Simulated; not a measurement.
System: Cu$_{3}$O (rhenium trioxide prototype, strained and with displaced atoms), 4 atoms in the cell.

Theory: development build, PBE, all-electron LAPW, point nucleus.

k-mesh 2×2×2 shifted by (0.5, 0.5, 0.5) steps; Fermi–Dirac smearing of 0.15 eV; no spin polarisation.

```
CELL_PARAMETERS angstrom
4.08930 0.07463 0.11392
0.07463 4.15276 0.08904
0.11392 0.08904 4.35470
ATOMIC_POSITIONS crystal
O 0.01935 0.42629 0.27607
Cu 0.47795 0.30307 0.32018
Cu 0.99354 0.89138 0.29301
Cu 0.01328 0.34107 0.77339
```

Forces on the other atoms:

```json
{"atom": "Cu2", "Fx (eV/Å)": "0.597", "Fy (eV/Å)": "-0.164", "Fz (eV/Å)": "0.041"}
{"atom": "Cu3", "Fx (eV/Å)": "-0.111", "Fy (eV/Å)": "0.517", "Fz (eV/Å)": "0.145"}
```

(1) What forces (eV/Å) act on O1 and Cu4, and what is the pressure?

Results:

(1) O1: (-0.382, -0.032, -0.276); Cu4: (-0.103, -0.321, 0.089). The pressure is -7.83 GPa.

The k-mesh is coarse, so these values belong to this mesh and can lie far from the converged ones. The elements were drawn onto a prototype; most such cells aren't known phases.
